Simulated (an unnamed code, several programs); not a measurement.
BaCd2O3, ordered on the rocksalt lattice (I4/mmm) with 6 atoms a cell, relaxed with r2SCAN in the unnamed code (plane waves, PAW): it is tetragonal, I4/mmm (No. 139); a = 3.654 Å, c = 14.396 Å in the conventional setting, 16.02 Å³ an atom. Around Ba lie 6 O at 2.57–2.58 Å; around O lie 5 Cd at 2.17–2.59 Å and 1 Ba at 2.57 Å; around Cd lie 6 O at 2.17–2.59 Å; around O lie 2 Cd at 2.46 Å and 4 Ba at 2.58 Å. The cell was then scaled with its shape and fractional coordinates held, which makes it stiffer than a relaxed compression. (Calculated; spin-unpolarised; the phase may be known or hypothetical.)

```
V (Å³/atom)  E (meV/atom)
     15.058         21.65
     15.539          5.11
     16.019          0.00
     16.981         17.25
```

Problem. Pass a cubic E = c₀ + c₁u + c₂u² + c₃u³, with u = V − 15.899 Å³, through these points.

Solution. c₀ = 0.30, c₁ = -5.120, c₂ = 21.957, c₃ = -2.5411 (meV and Å³).

Problem. Where is the minimum, and what bulk modulus follows?

Solution. dE/du = 0 at u = +0.119, so V₀ = 16.02 Å³. B = V₀ d²E/dV² = 16.02 × (2c₂ + 6c₃u) = 16.02 × 42.100 = 674 meV/Å³, and 1 meV/Å³ is 0.16022 GPa: 108 GPa. A third-order Birch-Murnaghan fit to all five points gives 16.02 Å³ and 107 GPa.

Problem. Predict the energy and the pressure at the withheld volume, 16.500 Å³.

Solution. With u = +0.601: E ≈ 4.60 meV and P = −dE/dV ≈ -2.97 GPa. The run gives 4.55 meV and, from its stress, -2.95 GPa.

Run times: 5 of the runs behind this (r2SCAN single point; inputs of 6 atoms) took 14 to 15 s of wall time each (median 14 s), on 2 threads of Arm Neoverse V2. Launch command: `dft run input.yaml --threads 2 --pin off --max-ram 3686MiB --backend cpu --events-out ev --progress --plain --runs-dir out`. The hosts were shared with other jobs. The unnamed code was a development build.
